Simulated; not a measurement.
Level of theory: DFT PBE, scalar-relativistic, plane waves, PAW. All cells share a 420 eV cutoff and Γ-centred k meshes spaced about 0.3 Å⁻¹ or finer (0.25 for metals, 2π included). No spin polarisation.

All energies are static (0 K, no zero-point motion).

Compare these two cells of MgCd2S3, each relaxed at this level.

A.

```
Mg Cd S
1.0
    -2.07121    2.07121    8.73928
     2.07121   -2.07121    8.73928
     2.07121    2.07121   -8.73928
Mg Cd S
1 2 3
Direct
  0.00000 0.00000 0.00000
  0.66394 0.66394 0.00000
  0.33606 0.33606 0.00000
  0.92246 0.42246 0.50000
  0.57754 0.07754 0.50000
  0.25000 0.75000 0.50000
```

B.

```
Mg Cd S
1.0
     6.21259   -3.58608    0.00000
     6.21259    3.58608    0.00000
     0.00000    0.00000    6.73067
Mg Cd S
2 4 6
Direct
  0.16446 0.83554 0.00048
  0.83554 0.16446 0.50048
  0.50364 0.16604 0.00123
  0.49637 0.83396 0.50123
  0.83396 0.49637 0.00123
  0.16604 0.50364 0.50123
  0.50918 0.16715 0.61933
  0.49082 0.83285 0.11933
  0.15598 0.84402 0.63340
  0.84402 0.15598 0.13340
  0.83285 0.49082 0.61933
  0.16715 0.50918 0.11933
```

Question: Which would you expect to be lower, and how large is the difference?

Answer: B is lower, by 4 meV/atom. A has Mg and Cd ordered on zinc blende sites, space group I-4m2 (No. 119), 25.0 Å³/atom and a gap of 1.66 eV on its mesh; B has Mg and Cd ordered on wurtzite sites, space group Cmc2_1 (No. 36), 25.0 Å³/atom and a gap of 1.83 eV. Counting S atoms around Cd and Mg (those within 1.25 times the shortest such distance or 1.15 times the sum of covalent radii, 1.27 where that leaves under three), A and B both have Mg 4, Cd 4. Both come from trial cells of a structure search.

Kohn–Sham gaps at this level usually fall short of measured ones. With atoms moved at random, A and B came back.

Of two of the runs behind this (PBE cell relaxation; inputs of 6 to 12 atoms), the shorter needed 4.5 min of wall time and the longer 8.2 min, on one thread of AMD EPYC (Zen 3). Launch command: `dft run input.yaml --threads 1 --pin off --max-ram 2560MiB --backend cpu --events-out ev --progress --plain --runs-dir out`. The hosts were shared with other jobs. The program was a development build.
